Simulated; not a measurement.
Si started on a Zn site in wurtzite ZnO, 96 atoms, charge +2

All numbers come from an electronic-structure code (PAW, plane waves, no spin–orbit coupling) at the single k point (¼, ¼, ¼) without its symmetry partners. The atoms were relaxed with PBEsol in a fixed cell; other functionals are single points on those atoms unless said otherwise. The valence top and gap of the host come from its small cell on a dense mesh, with the band extrema sought between the mesh points, lined up by the mean potential, PBEsol gap 0.70 eV, HSE06 gap 2.53 eV, r²SCAN gap 1.24 eV. The charge correction uses an assumed dielectric constant of 8.3.

Cell: a = 9.690 Å, b = 11.189 Å, c = 10.429 Å, α = 90.00°, β = 90.00°, γ = 90.00°.

Nearest atoms after relaxation, from the placed atom (for vacancies from the middle of the vacant sites): O at 1.67 Å, O at 1.67 Å, O at 1.67 Å, O at 1.67 Å, Zn at 3.23 Å, Zn at 3.23 Å, Zn at 3.23 Å, Zn at 3.24 Å.

Chemical potentials μ are those of reference phases of the elements at zero temperature by the same functional (the usual solids, diamond for C, grey Sn, and the molecules H2, N2, O2, F2, Cl2, Br2 and S8).

| functional | E(defect) − E(host) − Σ nμ + q·E_VBM (eV) | monopole (eV) | alignment (eV) | formation energy at E_F = VBM (eV) | moment (μB) | wall time, shared host |
| --- | --- | --- | --- | --- | --- | --- |
| PBEsol | -5.37 | 0.94 | -0.16 | -4.59 | 0 (no spin) | 6 s on NVIDIA GB200 (relaxation) |
| HSE06 | -7.71 | 0.94 | -0.12 | -6.89 | 0 (no spin) | 36 s on NVIDIA GB200 |
| r²SCAN | -5.73 | 0.94 | -0.14 | -4.93 | 0 (no spin) | 4.9 s on NVIDIA GB200 |

HSE06 one-electron levels near the gap (the ten most localised at most), from the host's valence top, not corrected for the charge's images:

```csv
level (eV),spin,filling,atoms sharing it,element of the atom with most weight
-0.30,both,2.00,64.4,spread
-0.11,both,2.00,57.4,spread
-0.03,both,2.00,55.5,spread
```

r²SCAN one-electron levels near the gap (the ten most localised at most), from the host's valence top, not corrected for the charge's images:

| level (eV) | spin | filling | atoms sharing it | element of the atom with most weight |
| --- | --- | --- | --- | --- |
| -0.29 | both | 2.00 | 65.9 | spread |
| -0.27 | both | 2.00 | 70.6 | spread |
| -0.10 | both | 2.00 | 63.8 | spread |
| -0.02 | both | 2.00 | 61.3 | spread |

All elements are taken at their own reference at once; growth conditions shift these energies, within the limits that competing phases set.

One k point and a cell of this size can leave errors of several tenths of an eV in such numbers.

The short Si–O distances of 1.67 Å are close to those in silicates and well below the usual Zn–O bond length. The oxygen neighbours have therefore moved inward around a small, highly charged cation. This fits Si⁴⁺ on a Zn²⁺ site: silicon has given up all four valence electrons, two more than zinc supplies, and the +2 state has a closed-shell electron count. The listed levels are filled and spread over many atoms, which suggests host-like valence states rather than a silicon-centred trap.

The formation energy is negative at the valence top with all three functionals and, for this charge state, remains so across each calculated gap. Strong Si–O bonding, measured against elemental silicon, probably drives this. HSE06 gives the lowest value, probably in part because it places the valence top deeper, which counts twice for this charge. The negative energies don't imply unlimited solubility, since silica or zinc silicate would cap the silicon chemical potential. Whether the donor is shallow remains open without the neutral and +1 states.
